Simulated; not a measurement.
Input and steps of a relaxation of cell and atoms on an ordered 8-atom cell of AlGa3Sb4 on the zincblende lattice (P-43m) (a plane-wave code, r2SCAN). The starting cell comes from a relaxation with PBE.

```yaml
crystal:
  lattice:
    - [6.2175529708, 0.0, 0.0]
    - [0.0, 6.2175529708, 0.0]
    - [0.0, 0.0, 6.2175529708]
  atoms:
    - { symbol: Al, position: [0.0, 0.0, 0.0] }
    - { symbol: Sb, position: [0.2501022156, 0.2501022156, 0.2501022156] }
    - { symbol: Ga, position: [0.5, 0.5, 0.0] }
    - { symbol: Sb, position: [0.7498977844, 0.7498977844, 0.2501022156] }
    - { symbol: Ga, position: [0.5, 0.0, 0.5] }
    - { symbol: Sb, position: [0.7498977844, 0.2501022156, 0.7498977844] }
    - { symbol: Ga, position: [0.0, 0.5, 0.5] }
    - { symbol: Sb, position: [0.2501022156, 0.7498977844, 0.7498977844] }
kpoints:
  mp_grid: { grid: [4, 4, 4] }
hamiltonian:
  xc: r2scan
scf:
  occupations: { method: fermi_dirac, width: 0.02 }
relax:
  f_tol: 0.005
  cell: {}
```

The trajectory has 6 recorded frames, each with fractional positions and then forces in eV/Å along x, y and z. Some frames, the last among them, repeat a geometry solved again on a basis re-selected at its cell; pressure is positive in compression.

Step 1: energy 0.0 meV/atom from step 1, largest force component 0.029 eV/Å, pressure -1.78 GPa; a = 6.218 Å, b = 6.218 Å, c = 6.218 Å, α = 90.00°, β = 90.00°, γ = 90.00°
```
Al 0.0000 0.0000 0.0000     0.000   0.000   0.000
Sb 0.2501 0.2501 0.2501     0.029   0.029   0.029
Ga 0.5000 0.5000 0.0000     0.000   0.000   0.000
Sb 0.7499 0.7499 0.2501    -0.029  -0.029   0.029
Ga 0.5000 0.0000 0.5000     0.000   0.000   0.000
Sb 0.7499 0.2501 0.7499    -0.029   0.029  -0.029
Ga 0.0000 0.5000 0.5000     0.000   0.000   0.000
Sb 0.2501 0.7499 0.7499     0.029  -0.029  -0.029
```

Step 2: energy -2.2 meV/atom from step 1, largest force component 0.051 eV/Å, pressure +1.63 GPa; a = 6.087 Å, b = 6.087 Å, c = 6.087 Å, α = 90.00°, β = 90.00°, γ = 90.00°
```
Al 0.0000 0.0000 0.0000     0.000   0.000   0.000
Sb 0.2513 0.2513 0.2513    -0.051  -0.051  -0.051
Ga 0.5000 0.5000 0.0000     0.000   0.000   0.000
Sb 0.7487 0.7487 0.2513     0.051   0.051  -0.051
Ga 0.5000 0.0000 0.5000     0.000   0.000   0.000
Sb 0.7487 0.2513 0.7487     0.051  -0.051   0.051
Ga 0.0000 0.5000 0.5000     0.000   0.000   0.000
Sb 0.2513 0.7487 0.7487    -0.051   0.051   0.051
```

Step 3: energy -6.2 meV/atom from step 1, largest force component 0.013 eV/Å, pressure -0.09 GPa; a = 6.148 Å, b = 6.148 Å, c = 6.148 Å, α = 90.00°, β = 90.00°, γ = 90.00°
```
Al 0.0000 0.0000 0.0000     0.000   0.000   0.000
Sb 0.2504 0.2504 0.2504     0.013   0.013   0.013
Ga 0.5000 0.5000 0.0000     0.000   0.000   0.000
Sb 0.7496 0.7496 0.2504    -0.013  -0.013   0.013
Ga 0.5000 0.0000 0.5000     0.000   0.000   0.000
Sb 0.7496 0.2504 0.7496    -0.013   0.013  -0.013
Ga 0.0000 0.5000 0.5000     0.000   0.000   0.000
Sb 0.2504 0.7496 0.7496     0.013  -0.013  -0.013
```

Step 4: energy -6.2 meV/atom from step 1, largest force component 0.007 eV/Å, pressure -0.02 GPa; a = 6.145 Å, b = 6.145 Å, c = 6.145 Å, α = 90.00°, β = 90.00°, γ = 90.00°
```
Al 0.0000 0.0000 0.0000     0.000   0.000   0.000
Sb 0.2507 0.2507 0.2507    -0.007  -0.007  -0.007
Ga 0.5000 0.5000 0.0000     0.000   0.000   0.000
Sb 0.7493 0.7493 0.2507     0.007   0.007  -0.007
Ga 0.5000 0.0000 0.5000     0.000   0.000   0.000
Sb 0.7493 0.2507 0.7493     0.007  -0.007   0.007
Ga 0.0000 0.5000 0.5000     0.000   0.000   0.000
Sb 0.2507 0.7493 0.7493    -0.007   0.007   0.007
```

Step 5: energy -6.2 meV/atom from step 1, largest force component 0.000 eV/Å, pressure 0.00 GPa; a = 6.144 Å, b = 6.144 Å, c = 6.144 Å, α = 90.00°, β = 90.00°, γ = 90.00°
```
Al 0.0000 0.0000 0.0000     0.000   0.000   0.000
Sb 0.2506 0.2506 0.2506     0.000   0.000   0.000
Ga 0.5000 0.5000 0.0000     0.000   0.000   0.000
Sb 0.7494 0.7494 0.2506     0.000   0.000   0.000
Ga 0.5000 0.0000 0.5000     0.000   0.000   0.000
Sb 0.7494 0.2506 0.7494     0.000   0.000   0.000
Ga 0.0000 0.5000 0.5000     0.000   0.000   0.000
Sb 0.2506 0.7494 0.7494     0.000   0.000   0.000
```

Step 6: energy -6.1 meV/atom from step 1, largest force component 0.000 eV/Å, pressure 0.00 GPa; a = 6.144 Å, b = 6.144 Å, c = 6.144 Å, α = 90.00°, β = 90.00°, γ = 90.00°
```
Al 0.0000 0.0000 0.0000     0.000   0.000   0.000
Sb 0.2506 0.2506 0.2506     0.000   0.000   0.000
Ga 0.5000 0.5000 0.0000     0.000   0.000   0.000
Sb 0.7494 0.7494 0.2506     0.000   0.000   0.000
Ga 0.5000 0.0000 0.5000     0.000   0.000   0.000
Sb 0.7494 0.2506 0.7494     0.000   0.000   0.000
Ga 0.0000 0.5000 0.5000     0.000   0.000   0.000
Sb 0.2506 0.7494 0.7494     0.000   0.000   0.000
```

The walk took 5 steps, besides SCFs solved again on a fresh basis, and changed the volume by -3.5 %. The last SCF, on a fresh basis, lies 6.1 meV an atom below the first. Final cell: it is cubic, P-43m (No. 215); conventional cell a = 6.144 Å, 28.99 Å³ an atom. Al is surrounded by 4 Sb at 2.67 Å; Sb is surrounded by 3 Ga at 2.66 Å and 1 Al at 2.67 Å; Ga is surrounded by 4 Sb at 2.66 Å.

Run as `dft run input.yaml --threads 4 --pin off --max-ram 6451MiB --backend cpu --events-out ev --progress --plain --runs-dir out`. It took 17 s on 4 threads of Intel(R) Xeon(R) 6975P-C (Granite Rapids) (shared host); peak host memory 1.1 GiB.

No spin polarisation and no zero-point or thermal motion; the cell was built from a prototype and may be hypothetical.
